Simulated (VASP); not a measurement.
Crystal: VBr3.

```
V Br
1.0
     0.00000    4.03378    4.03378
     4.03378    0.00000    4.03378
     4.03378    4.03378    0.00000
V Br
1 3
Direct
  0.00000 0.00000 0.00000
  0.25000 0.25000 0.25000
  0.75000 0.75000 0.75000
  0.50000 0.50000 0.50000
```

The cell was built by a generator and needn't be a form met in nature.

The cell isn't the ideal one: species swapped into the Li3Tl type (Fm-3m, No. 225).

- Program: VASP 6.6.1
- Task: relaxation of cell and atoms
- Functional: PBE
- Potentials or basis: VASP PAW PBE potentials, release 64 (V_sv, Br)
- Cutoff: 600 eV
- k mesh: 4 × 4 × 4
- Occupations: gaussian, width 0.1 eV
- Spin: collinear spin, typed start
- Starting moments: [2.0, 0.0, 0.0, 0.0] μB

At the start: pressure -6.1 GPa; volume 32.82 Å³/atom.

**Question.** How do energy, volume and symmetry change on relaxing?

**Answer.** Over 4 steps the energy falls by 275.2 meV/atom and the volume is 22.66 Å³/atom (-30.9 %); space group Fm-3m (No. 225, to 0.05 Å); moment 2.00 μB per cell.

The path:
```tsv
step	energy change (eV)	largest force (eV/Å)	pressure (GPa)	volume (Å³)
1	0.0000	0.0000	-6.10	131.27
2	-0.7891	0.0000	-4.79	108.94
3	-1.0933	0.0000	-1.00	93.78
4	-1.1009	0.0000	0.27	90.65
```

Final structure:
```
V Br
1.0
     0.00000    3.56542    3.56542
     3.56542    0.00000    3.56542
     3.56542    3.56542    0.00000
V Br
1 3
Direct
  0.00000 0.00000 0.00000
  0.25000 0.25000 0.25000
  0.75000 0.75000 0.75000
  0.50000 0.50000 0.50000
```

Caveat: the volume moved by over 15 % at a fixed basis, so the end points are rough.

Cost: the PBE cell relaxation behind this (4 atoms in its input) took 7.8 min (wall time) on one MPI rank of Intel Xeon Platinum 8559C (Emerald Rapids). Launch command: `mpirun -np 1 vasp_std > vasp.out`. The host was shared with other jobs.
